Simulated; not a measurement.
# BPO4: the cost of one run

Method: DFT, a composed functional ({exchange: {pbe: {weight: 1.0, kappa: 0.936, mu: 0.1296}}, correlation: lda}), no spin polarisation, plane waves, PAW.

## Step 1: The cell

Cell: a = 4.216 Å, b = 4.279 Å, c = 4.361 Å, α = 60.19°, β = 61.92°, γ = 90.15°. First neighbours, in Å: O1: 3 O at 1.47 to 1.61, 1 P at 1.61; B2: 3 O at 1.29 to 1.34, 1 P at 1.46; P3: 1 B at 1.46, 1 O at 1.61; O4: 1 B at 1.29, 1 O at 1.47; O5: 1 B at 1.34; O6: 1 B at 1.34, 1 O at 1.54.

Structure file:

```cif
data_structure
_symmetry_space_group_name_H-M 'P 1'
_symmetry_Int_Tables_number 1
_cell_length_a 4.2162
_cell_length_b 4.2789
_cell_length_c 4.3605
_cell_angle_alpha 60.187
_cell_angle_beta 61.921
_cell_angle_gamma 90.155
_cell_volume 57.27
loop_
_atom_site_label
_atom_site_type_symbol
_atom_site_fract_x
_atom_site_fract_y
_atom_site_fract_z
_atom_site_occupancy
O1 O 0.98462 0.00438 0.02025 1
B1 B 0.76492 0.25981 0.48700 1
P1 P 0.40423 0.29012 0.74471 1
O2 O 0.74791 0.13679 0.27684 1
O3 O 0.83629 0.98156 0.74940 1
O4 O 0.01281 0.60429 0.25785 1
```

Its first density is an earlier solution for the same cell, read from a checkpoint.

## Step 2: The run

The input, input.yaml:

```yaml
crystal:
  lattice:
    - [-0.005645, 4.216101, 0.032813]
    - [4.278848, -0.005645, -0.02265]
    - [2.15396, 2.08008, -3.169874]
  atoms:
    - { symbol: O, position: [0.98462, 0.004376, 0.020253] }
    - { symbol: B, position: [0.764921, 0.259809, 0.487002] }
    - { symbol: P, position: [0.404226, 0.290116, 0.744713] }
    - { symbol: O, position: [0.747906, 0.136789, 0.276841] }
    - { symbol: O, position: [0.83629, 0.981563, 0.749396] }
    - { symbol: O, position: [0.012806, 0.604293, 0.257848] }
kpoints:
  mp_grid: { grid: [5, 5, 6], shift: [0.5, 0.5, 0.0] }
magnetization:
  spin_polarized: false
scf:
  occupations: { method: fermi_dirac }
  lower_state_search: "off"
  max_iter: 200
hamiltonian:
  pseudopotentials: { kind: paw }
  xc:
    exchange: { pbe: { weight: 1.0, kappa: 0.936, mu: 0.1296 } }
    correlation: lda
basis:
  ecutwfc: 420
  fft_grid_basis: typed
output:
  forces: true
  stress: true
  eigenvalues: true
  bader: true
  populations: true
  elf: true
  write_potential: true
  volumetric_format: npy
  dos:
    e_range: [-12, 8]
    de: 0.05
    projected: { site_lists: { B: [B], O: [O], P: [P] } }
checkpoint:
  read: saved_state
```

What time and memory should one allow on 1 thread of an Arm CPU, shared host?

About 99 s, with a peak of 0.38 GiB.
